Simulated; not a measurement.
Level of theory: DFT PBE, scalar-relativistic, plane waves, PAW. Settings: cutoff 420 eV, Γ-centred meshes spaced at most about 0.3 Å⁻¹, and about 0.25 Å⁻¹ or finer for metals (2π included), Gaussian smearing. No spin polarisation.

Temperature and zero-point effects are left out.

Two forms of Zn3GeO were relaxed alike.

A. Space group Pm-3m (No. 221), cubic, a = 4.230 Å. Around Zn lie 2 O at 2.12 Å, 4 Ge at 2.99 Å and 8 Zn at 2.99 Å; around Ge lie 12 Zn at 2.99 Å; around O lie 6 Zn at 2.12 Å.

B. Space group Pm-3m (No. 221), cubic, a = 4.658 Å. Zn is surrounded by 2 Ge at 2.33 Å, 4 O at 3.29 Å and 8 Zn at 3.29 Å; around Ge lie 6 Zn at 2.33 Å; around O lie 12 Zn at 3.29 Å (long contacts).

Question: Which arrangement of the elements on these sites is preferred, and by what margin?

Answer: A is lower, by 0.63 eV/atom. The two share one framework of sites and differ in which element sits where. A has the antiperovskite type, space group Pm-3m (No. 221), 15.1 Å³/atom and no gap on its mesh; B has the antiperovskite type, space group Pm-3m (No. 221), 20.2 Å³/atom and no gap. Counting Ge or Zn atoms around O (for each partner element, those within 1.25 times its shortest distance or 1.15 times the sum of covalent radii, where it is the nearest in units of that sum or under 1.3; the shortest distance is added where it is long for a bond), A has O 6 and B has O 12 from 3.3 Å. The denser one is the lower, and pressure would at first widen the difference. Both come from invented guesses. The lowest form computed isn't among them: it has space group P4/mmm (No. 123), 15.4 Å³/atom and lies 87 meV/atom below the best shown.

The zero gap of Pm-3m at 15.1 Å³/atom may come from the functional, which often closes small gaps.
